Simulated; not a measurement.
Below is a relaxed structure of Ga5BAs6. The cell was found from a structure generator's guess, not taken from experiment.

All numbers below come from DFT PBE, scalar-relativistic, plane waves, PAW. Cutoff 420 eV, Γ-centred mesh, Gaussian smearing, no spin polarisation.

```xyz
12
Lattice="3.9348 0.0000 0.0000 0.0000 3.9348 0.0000 0.0000 0.0000 16.9691" Properties=species:S:1:pos:R:3 pbc="T T T"
Ga    0.0000    0.0000   11.0811
Ga    1.9674    1.9674   14.0228
Ga    0.0000    0.0000    0.0000
Ga    1.9674    1.9674    2.9464
Ga    0.0000    0.0000    5.8880
B     1.9674    1.9674    8.4846
As    1.9674    0.0000   15.4957
As    0.0000    1.9674    1.4735
As    1.9674    0.0000    4.4198
As    0.0000    1.9674    7.3733
As    1.9674    0.0000    9.5958
As    0.0000    1.9674   12.5493
```

Formation energies are uncorrected and refer to the elements' standard structures at the same level.

Problem. Find its symmetry and describe it.

Solution. P-4m2 (No. 115), with Ga and B ordered on zinc blende sites. Conventional cell: a = 3.935 Å, c = 16.969 Å. Ga on a site of symmetry 2mm has 4 As at 2.45–2.47 Å; around Ga on a second site of symmetry 2mm lie 4 As at 2.46 Å; B is surrounded by 4 As at 2.26 Å; around As on its first site lie 4 Ga at 2.46 Å; 3 more sites not described.

Problem. How far does it lie from the elements in energy?

Solution. −0.197 eV/atom. Whether it is stable depends on the other phases of the system, which aren't compared here.

Problem. Is it a metal?

Solution. No, the gap on the 10×10×2 mesh is 0.28 eV.

The last run used a 10×10×2 mesh (in the run's order of axes) for its 12-atom cell and Gaussian smearing of 0.01 eV. Kohn–Sham gaps at this level usually fall short of measured ones. The reference form of As is held partly by dispersion forces, which this level lacks. Small gaps are read on the mesh alone, and bands can cross between its points. A structure relaxed within its symmetry needn't be a true minimum.

Wall time of the runs with 12 atoms in the input, where recorded: PBE single point, 22 s; PBE cell relaxation (2 runs), 2 to 13 min each. They ran on one thread of Intel Xeon at 2.5 GHz (Skylake/Cascade Lake). Launch command: `dft run input.yaml --threads 1 --pin off --max-ram 2560MiB --backend cpu --events-out ev --progress --plain --runs-dir out`. This isn't a like-for-like benchmark. The hosts were shared with other jobs. The program was a development build.
